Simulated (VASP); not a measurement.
**Sb: relaxation of the atoms with PBE**

Sheet: Sb, a sheet with vacuum.

```
CELL_PARAMETERS angstrom
3.13334 0.00000 0.00000
0.00000 3.13334 0.00000
0.00000 0.00000 31.36000
ATOMIC_POSITIONS crystal
Sb 0.00000 0.00000 0.24201
Sb 0.00000 0.00000 0.33197
```

The cell was built by a generator and needn't be a form met in nature.

```yaml
Program: VASP 6.6.1
Task: relaxation of the atoms
Functional: PBE
Potentials_or_basis: VASP PAW PBE potentials, release 54 (Sb)
Cutoff: 600 eV
k_mesh: 9 × 9 × 1
Occupations: fermi-dirac, width 0.05 eV
Spin: no spin polarisation
Dipole_correction: yes
Atoms_held_fixed_from_0: "[0]"
Further_INCAR_settings: ALGO = Normal; EDIFF = 1e-06; IBRION = 2; EDIFFG = -0.02; NSW = 40
```

* Energy gained by relaxing: 0.1 meV/atom
* Ionic steps: 3
* Band gap on the k mesh: none (metal or under the smearing width)

Step by step:
```csv
step,energy change (eV),largest force (eV/Å),pressure (GPa)
1,0.0000,0.0529,0.28
2,-0.0001,0.0399,0.27
3,-0.0003,0.0004,0.25
```

Final structure:
```cif
data_structure
_symmetry_space_group_name_H-M 'P 1'
_symmetry_Int_Tables_number 1
_cell_length_a 3.1333
_cell_length_b 3.1333
_cell_length_c 31.3600
_cell_angle_alpha 90.000
_cell_angle_beta 90.000
_cell_angle_gamma 90.000
_cell_volume 307.89
loop_
_atom_site_label
_atom_site_type_symbol
_atom_site_fract_x
_atom_site_fract_y
_atom_site_fract_z
_atom_site_occupancy
Sb1 Sb 0.00000 0.00000 0.24201 1
Sb2 Sb 0.00000 0.00000 0.33230 1
```

Levels at points of the mesh, in eV from the Fermi level:
```
           k point  band 1  band 2  band 3  band 4  band 5  band 6  band 7  band 8  band 9
(0.00, 0.00, 0.00)  -12.26  -10.31   -4.20    0.01    3.14    3.14    3.18    3.64    3.74
```

Run time: 2.1 min on 1 thread of Intel(R) Xeon(R) Platinum 8259CL CPU @ 2.50GHz (Skylake/Cascade Lake), on a shared host, peak memory 0.5 GiB.

Spin-orbit coupling is left out, which matters for the levels of Sb.
